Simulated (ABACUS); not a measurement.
## Mo2C in ABACUS: the effect of basis

Sheet: Mo2C, a sheet with vacuum.

```
Mo C
1.0
     2.99508    0.00000    0.00000
    -1.49754    2.59381    0.00000
     0.00000    0.00000   28.28305
Mo C
2 1
Cartesian
  0.0000 1.7292 7.3358
  1.4976 0.8646 9.6643
  0.0000 0.0000 8.4999
```

The cell was built by a generator and needn't be a form met in nature.

Alike in all runs:

* Program: ABACUS 3.10.1
* Task: single point
* Functional: PBE
* Potentials or basis: PseudoDojo NC SR 0.4.1 PBE standard
* k mesh: 7 × 7 × 1
* Occupations: fermi-dirac, width 0.05 eV
* Spin: no spin polarisation

```csv
basis,cutoff,largest force (eV/Å),work function (eV)
DZP,1361 eV,?,?
TZDP,1361 eV,0.19,3.92
pw,1116 eV,0.09,4.86
```

Problem. What does the run with basis DZP give?

Solution. Largest force 0.24 eV/Å; work function 3.75 eV.

Caveats: the atomic orbitals were generated for these runs and aren't a published set (some runs); confined orbitals describe the vacuum poorly, which shifts work functions (some runs); there are fewer bands than atomic start orbitals, so a level may be missed at k points of high symmetry (some runs).

Cost: 3 timed runs behind this (PBE single point; inputs of 3 atoms) took 22 to 61 s of wall time each, on 4 MPI ranks of Intel Xeon 6975P-C (Granite Rapids). Launch command: `OMP_NUM_THREADS=1 mpirun -np 4 abacus > log`. The hosts were shared, so the times are rough.
